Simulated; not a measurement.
# scheelite-structured LuPO4

Level of theory: DFT, r²SCAN, scalar-relativistic, no spin polarisation; plane waves to 500 eV with PAW datasets, 6×6×6 k-mesh, Gaussian smearing of 0.05 eV; PAW files: the program's generated set soft_2.

```yaml
crystal:
  lattice:
    - [-2.38151, 2.38151, 5.50219]
    - [2.38151, -2.38151, 5.50219]
    - [2.38151, 2.38151, -5.50219]
  atoms:
    - { symbol: P, position: [0.25000, 0.75000, 0.50000] }
    - { symbol: P, position: [0.50000, 0.50000, 0.00000] }
    - { symbol: Lu, position: [0.75000, 0.25000, 0.50000] }
    - { symbol: Lu, position: [0.00000, 0.00000, 0.00000] }
    - { symbol: O, position: [0.08091, 0.95389, 0.38597] }
    - { symbol: O, position: [0.56791, 0.69494, 0.61403] }
    - { symbol: O, position: [0.70389, 0.81791, 0.37298] }
    - { symbol: O, position: [0.44494, 0.33091, 0.62702] }
    - { symbol: O, position: [0.66909, 0.29611, 0.11403] }
    - { symbol: O, position: [0.18209, 0.55506, 0.88597] }
    - { symbol: O, position: [0.04611, 0.43209, 0.12702] }
    - { symbol: O, position: [0.30506, 0.91909, 0.87298] }
```

The compound is reported in the structure type of the start.

The cell has space group I4_1/a (read at 0.01 Å). In it the stress is -0.04, -0.04, -0.03, 0.00, 0.00, 0.00 GPa and the largest force component 0.002 eV/Å. Each change below starts from this cell, without further relaxation. Stress is in GPa, positive in compression, in the order xx, yy, zz, yz, xz, xy; energies are counted from the cell above.

Problem. What happens when atom 9 (O) is moved by 0.02 Å along z?

Solution. The energy changes by 4.1 meV per cell, and the force on it along the shift is -0.405 eV/Å (−F/u = 20.26 eV/Å²). Stress: 0.03, 0.36, 0.30, -0.40, 0.16, -0.24.
```tsv
atom	Fx (eV/Å)	Fy	Fz
P1	-0.024	-0.024	-0.032
P2	0.094	-0.206	0.257
Lu3	0.006	0.010	-0.017
Lu4	-0.010	0.011	0.040
O5	0.011	0.006	0.007
O6	0.000	0.006	0.020
O7	0.063	-0.024	0.045
O8	-0.013	-0.069	0.045
O9	-0.120	0.276	-0.405
O10	-0.010	0.007	-0.024
O11	-0.002	-0.001	0.033
O12	0.006	0.007	0.032
```
In a harmonic crystal the energy would rise by −½F·u = ½ × 20.26 × 0.02² eV = 4.1 meV, which matches.

Problem. What stress follows from an engineering strain of -1 % in zz, atoms carried along?

Solution. 1.68, 1.68, 3.31, 0.00, 0.00, 0.00 GPa; the energy changes by 12.6 meV per cell. The gap on the mesh goes from 6.59 eV to 6.63 eV.
| atom | Fx (eV/Å) | Fy | Fz |
| --- | --- | --- | --- |
| P1 | 0.000 | 0.000 | 0.000 |
| P2 | 0.000 | 0.000 | 0.000 |
| Lu3 | 0.000 | 0.000 | 0.000 |
| Lu4 | 0.000 | 0.000 | 0.000 |
| O5 | 0.040 | -0.095 | 0.131 |
| O6 | -0.040 | 0.095 | 0.131 |
| O7 | 0.095 | 0.040 | 0.131 |
| O8 | -0.095 | -0.040 | 0.131 |
| O9 | -0.040 | 0.095 | -0.131 |
| O10 | 0.040 | -0.095 | -0.131 |
| O11 | -0.095 | -0.040 | -0.131 |
| O12 | 0.095 | 0.040 | -0.131 |
The change of the stress over the strain gives a clamped-atom stiffness of about 334 GPa for this component, a secant value that lies under the elastic constant in tension and over it in compression, by several per cent for each per cent of strain.
In a harmonic crystal the energy would rise by V(½Cε² − σ₀ε), with σ₀ the stress of the unstrained cell, = 12.8 meV, which matches.

Problem. All atoms and the cell are disturbed at random:
```
CELL_PARAMETERS angstrom
-2.40284 2.41264 5.48789
2.37976 -2.41275 5.47795
2.35881 2.36871 -5.48794
ATOMIC_POSITIONS crystal
P 0.25842 0.77029 0.51816
P 0.50110 0.50258 0.00217
Lu 0.73481 0.21853 0.45516
Lu 0.98185 0.99917 0.98901
O 0.05897 0.94711 0.36446
O 0.56826 0.72168 0.62432
O 0.70384 0.80941 0.37511
O 0.47990 0.33767 0.66236
O 0.67613 0.29854 0.11383
O 0.19861 0.56204 0.91602
O 0.03105 0.43416 0.11359
O 0.30706 0.89881 0.86581
```
Give the energy change, the stress and the forces.

Solution. 1152.1 meV per cell; stress 7.11, 4.42, 4.92, 0.32, -1.50, 2.88 GPa. The gap on the mesh goes from 6.59 eV to 6.17 eV.
| atom | Fx (eV/Å) | Fy | Fz |
| --- | --- | --- | --- |
| P1 | -4.271 | -2.790 | -1.642 |
| P2 | -0.534 | 0.265 | -1.343 |
| Lu3 | 2.027 | 1.036 | -0.114 |
| Lu4 | 0.150 | 0.704 | 1.146 |
| O5 | 0.705 | 1.156 | 0.196 |
| O6 | -0.539 | 0.092 | -0.693 |
| O7 | 2.362 | 1.005 | 2.194 |
| O8 | -1.664 | -2.907 | 0.607 |
| O9 | 0.412 | 0.632 | -1.741 |
| O10 | -0.675 | -1.194 | 0.060 |
| O11 | 0.860 | 2.213 | 1.366 |
| O12 | 1.166 | -0.211 | -0.035 |

Kohn–Sham gaps of semilocal functionals lie under measured ones, often by a third or more. No spin–orbit coupling, a notable omission for heavy elements.

Run times: 4 timed runs behind this (r2SCAN single point; inputs of 12 atoms) took 10 to 82 s of wall time each, on 4 threads of Arm Neoverse V2. Launch command: `dft run input.yaml --threads 4 --pin off --max-ram 8192MiB --backend cpu --events-out ev --progress --plain --runs-dir out`. The hosts were shared, so the times are rough. The program was a development build.
